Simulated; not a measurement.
# CsCrN (P1): convergence with xc grid

Aim: find how far xc grid must go before the results for CsCrN settle, at PBE. This setting moves, with any that are tied to it; all else stays.

All numbers are computed with an electronic-structure code; they aren't measurements. Logs are shortened: lines on timing, memory, paths and dates and some standing lists are left out, and cuts for length are marked.

**1. The cell of the first run**

The typed cell holds 3 atoms: a = 3.952 Å, b = 3.952 Å, c = 3.034 Å, α = 90.00°, β = 90.00°, γ = 90.00°.

The cell was built by a generator and needn't be a form met in nature.

The cell isn't the ideal one: atoms moved at random, drawn with an rms of 0.05 Å.

**2. With xc grid 1**

The input, input.yaml:

```yaml
crystal:
  lattice:
    - [3.95227273, 0.0, 0.0]
    - [0.0, 3.95227273, 0.0]
    - [0.0, 0.0, 3.03354455]
  atoms:
    - { symbol: Cs, position: [0.50226, 0.49678, -0.004124] }
    - { symbol: Cr, position: [0.501535, 0.514361, 0.49593], spin: 3.0 }
    - { symbol: "N", position: [0.009171, 0.002147, -0.005068] }
hamiltonian:
  xc: pbe
  pseudopotentials: { kind: nc }
magnetization:
  spin_polarized: true
kpoints:
  mp_grid: { grid: [5, 5, 6] }
scf:
  occupations: { method: fermi_dirac, width: 0.05 }
output:
  forces: true
  stress: true
  eigenvalues: true
basis:
  xc_grid: 1
```

Potentials or basis: NC.

The run is started by

```sh
> dft run input.yaml --threads 2 --pin off --max-ram 5632MiB --backend cpu --events-out ev --progress --plain --runs-dir out
```

It took 86 s on 2 threads of Arm Neoverse V2, shared host; peak memory 0.62 GiB.

What came out:

```yaml
Free_energy: -3468.2283 eV
Pressure: 266.4 GPa
Largest_force: 8.185 eV/Å
Band_gap_on_the_k_mesh: none (metal or under the smearing width)
Net_moment: -0.14 μB per cell
Absolute_moment: 3.01 μB per cell
Site_moments: Cs +0.02; Cr +0.67; N -1.50 μB
```

**3. With xc grid 2**

input.yaml, as its differences from that of step 2:

```diff
@@ -23,2 +23,2 @@
 basis:
-  xc_grid: 1
+  xc_grid: 2
```

Potentials or basis: NC.

The run is started by

```sh
> dft run input.yaml --threads 2 --pin off --max-ram 5632MiB --backend cpu --events-out ev --progress --plain --runs-dir out
```

Wall time 92 s (2 threads of Arm Neoverse V2, shared host); peak memory 0.64 GiB.

Results:

```
Free energy            : -3468.2283 eV
Pressure               : 266.4 GPa
Largest force          : 8.185 eV/Å
Band gap on the k mesh : none (metal or under the smearing width)
Net moment             : -0.14 μB per cell
Absolute moment        : 3.01 μB per cell
Site moments           : Cs +0.02; Cr +0.67; N -1.50 μB
```

**4. With xc grid 3**

input.yaml, as its differences from that of step 3:

```diff
@@ -23,2 +23,2 @@
 basis:
-  xc_grid: 2
+  xc_grid: 3
```

The run is started by

```sh
> dft run input.yaml --threads 2 --pin off --max-ram 5632MiB --backend cpu --events-out ev --progress --plain --runs-dir out
```

It took 98 s on 2 threads of Arm Neoverse V2, shared host; peak memory 0.7 GiB.

It converged, with:

```yaml
Free_energy: -3468.2283 eV
Pressure: 266.4 GPa
Largest_force: 8.185 eV/Å
Band_gap_on_the_k_mesh: none (metal or under the smearing width)
Net_moment: -0.14 μB per cell
Absolute_moment: 3.01 μB per cell
Site_moments: Cs +0.02; Cr +0.67; N -1.50 μB
```

**5. With xc grid 4**

input.yaml, as its differences from that of step 4:

```diff
@@ -23,2 +23,2 @@
 basis:
-  xc_grid: 3
+  xc_grid: 4
```

The run is started by

```sh
> dft run input.yaml --threads 2 --pin off --max-ram 5632MiB --backend cpu --events-out ev --progress --plain --runs-dir out
```

It took 1.7 min on 2 threads of Arm Neoverse V2, shared host; peak memory 0.8 GiB.

The run converged. Its results:

* Free energy: -3468.2283 eV
* Pressure: 266.4 GPa
* Largest force: 8.185 eV/Å
* Band gap on the k mesh: none (metal or under the smearing width)
* Net moment: -0.14 μB per cell
* Absolute moment: 3.01 μB per cell
* Site moments: Cs +0.02; Cr +0.67; N -1.50 μB

**6. With xc grid 5**

input.yaml, as its differences from that of step 5:

```diff
@@ -23,2 +23,2 @@
 basis:
-  xc_grid: 4
+  xc_grid: 5
```

Potentials or basis: NC.

The run is started by

```sh
> dft run input.yaml --threads 2 --pin off --max-ram 5632MiB --backend cpu --events-out ev --progress --plain --runs-dir out
```

What it wrote:

```text
Warning: RAYON_NUM_THREADS=2 ignored (pool sized by the plan → 2); use --threads N
Engine: dft, aarch64-unknown-linux-gnu
Pseudopotentials: kind: nc
Pseudopotential: Cs, nc, valence charge 9, recommended cutoff 680.284656 eV (normal), Cs.nc.paw
Pseudopotential: Cr, nc, valence charge 14, recommended cutoff 1278.935154 eV (normal), Cr.nc.paw
Pseudopotential: N, nc, valence charge 5, recommended cutoff 1240 eV (normal), N.nc.paw
Functional definition: PBE
  parameter kappa = 0.804
  parameter beta = 0.06672455060314922
  exchange = pbe_x(kappa = kappa, mu = beta*pi^2/3)
  correlation = pbe_c(beta = beta)
Crystal: 3 atoms, lattice volume = 47.385 Å³
Basis set: ecut = 1278.935154 eV, 4941 PW (Γ), exchange–correlation on 240×240×180 points (125 copies of the dense FFT grid, shifted against one another)
Bands: 20, of which v1, the nominal top of the filled ones, is band 14 counted from 1 (13 counted from 0)
Symmetry: 1 space group operations
Space group: P1 (ITA 1), of the structure as read, at distance tolerance 3.6e-5 Å
Magnetic group: BNS 1.1 (UNI 1), of the structure as read, at distance tolerance 3.6e-5 Å
k-points: 76 of 150 (time reversal used)
Non-local potential: Cs, projectors of the file, l = 0: 2, l = 1: 2, l = 2: 2, l = 3: 2
Non-local potential: Cr, projectors of the file, l = 0: 2, l = 1: 2, l = 2: 2
Non-local potential: N, projectors of the file, l = 0: 2, l = 1: 2
Initial density: superposition of atomic densities (chi_scale 0.1, normalization cell, long waves kept (reshape's long-wave potential 0.00 eV rms))
Starting moments: Σ|m| = 3 μB on 1 of 3 sites
Initial wavefunctions: pseudopotential atomic-orbital guess
Functional: x = pbe(κ = 0.804, μ = 0.2195149727645171), c = pbe(β = 0.06672455060314922)
SCF iter   1: F=—  HF=-3492.489835 eV  |F-HF|=—  |Δ(HF+E_count)|=         —  Δρ=3.42e-1 (↑1.49e-1 ↓3.42e-1)  dr2=1.74e2  dr2_m=7.32e0  M=0.000 μB ∫|m|=0.489 μB  β_m=0.30  ethr=3.10e-3  ⟨swp⟩=15.0  Hψ=31476  notcnv=0
preconditioner: auto → none  [insulator: Δε(μ)=1.259 eV  Ē_g=14.040 eV  σ=0.050 eV  W_gap=1.00  n_scr=10 (ndim 8)  ℏωp=24.1 eV  f_vac=0.000  D(μ)=0.00/eV (n_scr^D=0)  ε∞_Penn≈4.0]
[... 24 lines left out ...]
SCF iter  22: F=-3468.222136 eV  HF=-3468.219885 eV  |F-HF|=2.25e-3  |Δ(HF+E_count)|=   6.29e-2  Δρ=4.71e-3 (↑4.71e-3 ↓3.74e-3)  dr2=2.40e-3  dr2_m=6.83e-3  M=-0.060 μB ∫|m|=2.835 μB  β_m=0.81  ethr=4.36e-6  ⟨swp⟩=4.2  Hψ=9855  notcnv=0  defer=38
SCF iter  23: F=-3468.222493 eV  HF=-3468.223842 eV  |F-HF|=1.35e-3  |Δ(HF+E_count)|=   3.96e-3  Δρ=3.75e-3 (↑3.75e-3 ↓3.06e-3)  dr2=4.49e-3  dr2_m=4.29e-3  M=-0.092 μB ∫|m|=2.884 μB  β_m=0.89  ethr=4.36e-6  ⟨swp⟩=2.4  Hψ=5760  notcnv=0  defer=37
SCF iter  24: F=-3468.224766 eV  HF=-3468.222969 eV  |F-HF|=1.80e-3  |Δ(HF+E_count)|=   8.73e-4  Δρ=3.62e-3 (↑3.62e-3 ↓3.18e-3)  dr2=1.23e-3  dr2_m=4.58e-3  M=-0.084 μB ∫|m|=2.875 μB  β_m=0.95  ethr=4.36e-6  ⟨swp⟩=1.1  Hψ=3019  notcnv=0  defer=37
SCF iter  25: F=-3468.227038 eV  HF=-3468.227473 eV  |F-HF|=4.34e-4  |Δ(HF+E_count)|=   4.50e-3  Δρ=1.77e-3 (↑1.77e-3 ↓1.19e-3)  dr2=1.09e-3  dr2_m=8.48e-4  M=-0.123 μB ∫|m|=2.954 μB  β_m=0.97  ethr=4.36e-6  ⟨swp⟩=2.1  Hψ=4560  notcnv=0  defer=37
SCF iter  26: F=-3468.228120 eV  HF=-3468.228232 eV  |F-HF|=1.13e-4  |Δ(HF+E_count)|=   7.60e-4  Δρ=5.14e-4 (↑4.21e-4 ↓5.14e-4)  dr2=1.66e-4  dr2_m=6.37e-5  M=-0.142 μB ∫|m|=3.019 μB  β_m=0.93  ethr=3.89e-6  ⟨swp⟩=2.1  Hψ=4400  notcnv=0  defer=37
SCF iter  27: F=-3468.228279 eV  HF=-3468.228270 eV  |F-HF|=8.38e-6  |Δ(HF+E_count)|=   3.79e-5  Δρ=2.13e-4 (↑2.13e-4 ↓2.13e-4)  dr2=3.59e-6  dr2_m=1.81e-5  M=-0.136 μB ∫|m|=3.000 μB  β_m=0.91  ethr=5.93e-7  ⟨swp⟩=2.0  Hψ=4301  notcnv=0  defer=37
SCF iter  28: F=-3468.228286 eV  HF=-3468.228286 eV  |F-HF|=2.82e-7  |Δ(HF+E_count)|=   1.55e-5  Δρ=2.42e-5 (↑1.19e-5 ↓2.42e-5)  dr2=6.29e-7  dr2_m=7.66e-8  M=-0.138 μB ∫|m|=3.007 μB  β_m=0.96  ethr=1.28e-8  ⟨swp⟩=2.6  Hψ=5720  notcnv=0  defer=37
SCF iter  29: F=-3468.228286 eV  HF=-3468.228286 eV  |F-HF|=2.00e-8  |Δ(HF+E_count)|=   1.08e-7  Δρ=1.05e-5 (↑8.75e-6 ↓1.05e-5)  dr2=7.45e-8  dr2_m=2.70e-8  M=-0.138 μB ∫|m|=3.006 μB  β_m=0.98  ethr=3.57e-10  ⟨swp⟩=8.4  Hψ=19739  notcnv=0
SCF iter  30: F=-3468.228286 eV  HF=-3468.228286 eV  |F-HF|=7.66e-10  |Δ(HF+E_count)|=   3.41e-8  Δρ=2.18e-6 (↑1.63e-6 ↓2.18e-6)  dr2=6.54e-9  dr2_m=6.99e-10  M=-0.138 μB ∫|m|=3.006 μB  ethr=2.66e-10  ⟨swp⟩=4.2  Hψ=9334  notcnv=0
at 6 of the mixer's solves, the last at iteration 19, it left a direction of its history that read negative out of its fit and stepped the other way along it
SCF 1 converged in 30 iterations: F = -3468.228286 eV  dr2 = 6.54e-9
SCF converged after 30 iterations
Magnetization: -0.1377 μB (13.9311 up, 14.0689 down)
Absolute magnetization: 3.0061 μB (∫|ρ↑−ρ↓|)
Spin contamination: 1.3062 ħ² per cell (⟨S²⟩ above its minimum at these occupations)
Per-site moments (μB) at R_I (Å): [(0.023312603177312236, 0.6262583632867796), (0.670939461600598, 0.6262583632867796), (-1.4977461836544983, 1.1386528888218148)]
Free energy (F): -3468.228286 eV
Harris-Foulkes:  -3468.228286 eV  (|F-HF|=7.66e-10)
Internal energy: -3468.214671 eV  (E = F + TS)
E sigma→0 (E₀):  -3468.221478 eV
Entropy (-TS):   -0.013615 eV (-4.538 meV/atom)
Fermi energy:    11.392945 eV
--- Per-component energies (eV) ---
  E_band       = -221.726307
  E_kinetic    = 1570.493081
  E_local      = -3511.875189  (includes V_loc(G=0)·N_el)
  E_nonlocal   = -139.381275
  E_hartree    = 1256.997166
  E_xc         = -864.325854
  E_vxc        = -654.956621  (∫ρ·V_xc dr)
  E_ewald      = -1780.122600
  E_smearing   = -0.013615  (= −TS)
  E_closure    = -0.000000  (closes the sum)
  Σ components = -3468.228286   (vs F -3468.228286, Δ=0.00e0)
--- Forces (eV/Å), atoms counted from 1 ---
  atom   1  Cs     0.31437938    -8.13170989     0.10716863
  atom   2  Cr    -0.36529360     8.17659966    -0.10522962
  atom   3  N      0.05092875    -0.04487049    -0.00193833
  max |Σ_I F_I| component: 1.93e-5 eV/Å
--- Stress (GPa, compression-positive) ---
       -6.311380       0.034084       0.003019
        0.034084      -4.139393      -0.031824
        0.003019      -0.031824     809.702501
  P = ⅓ Tr σ = 266.4172 GPa (2664.172 kbar)
--- Band table (eV; the first three rows and the last of 152) ---
  k-point 0 ↑: bands = ["-60.3540", "-36.2987", "-31.3960", "-31.3896", "-10.2881", "-0.1790", "3.2561", "3.3221", "7.1577", "7.2653", "8.4308", "9.3556", "10.4378", "11.2542", "11.8173", "11.8418", "13.9822", "17.3105", "19.4952", "21.6611"]
  k-point 1 ↑: bands = ["-60.4579", "-36.1458", "-31.3261", "-31.3172", "-9.4663", "-0.0158", "1.8633", "1.9271", "7.7993", "8.4299", "8.5330", "9.5056", "9.5544", "10.4602", "12.1944", "12.2035", "13.4735", "16.9339", "19.9618", "21.0451"]
  k-point 2 ↑: bands = ["-60.6616", "-35.8472", "-31.1857", "-31.1695", "-7.2873", "0.1023", "0.1208", "0.4116", "4.8259", "7.4248", "9.8100", "10.1085", "10.1287", "10.4966", "12.6742", "13.1993", "13.2153", "16.2363", "19.0434", "19.0573"]
  k-point 75 ↓: bands = ["-59.5559", "-35.7524", "-30.1065", "-30.0999", "-9.0653", "-2.6904", "1.8435", "2.2460", "7.2537", "8.0620", "9.0195", "9.4093", "10.2027", "10.7661", "11.3136", "11.6697", "12.2641", "18.8384", "19.5757", "21.3215"]
```

Wall time 1.9 min (2 threads of Arm Neoverse V2, shared host); peak memory 0.97 GiB.

Results:

| Quantity | Value |
| --- | --- |
| Free energy | -3468.2283 eV |
| Pressure | 266.4 GPa |
| Largest force | 8.185 eV/Å |
| Band gap on the k mesh | none (metal or under the smearing width) |
| Net moment | -0.14 μB per cell |
| Absolute moment | 3.01 μB per cell |
| Site moments | Cs +0.02; Cr +0.67; N -1.50 μB |

**7. Summary**

| xc grid | energy less the tightest run, at zero smearing (meV/atom) | SCF cycles | CPU time (s) | peak memory (GiB) |
| --- | --- | --- | --- | --- |
| 1 | 0.00 | 28 | 170 | 0.62 |
| 2 | 0.00 | 30 | 180 | 0.64 |
| 3 | 0.00 | 30 | 190 | 0.7 |
| 4 | 0.00 | 30 | 200 | 0.8 |
| 5 | 0.00 | 30 | 230 | 0.97 |

Against the tightest run, the energy stays within 1 meV/atom from 1 on. The tightest run that finished is the yardstick and may itself not be fully converged.

Caveats: the starting moments weren't kept.
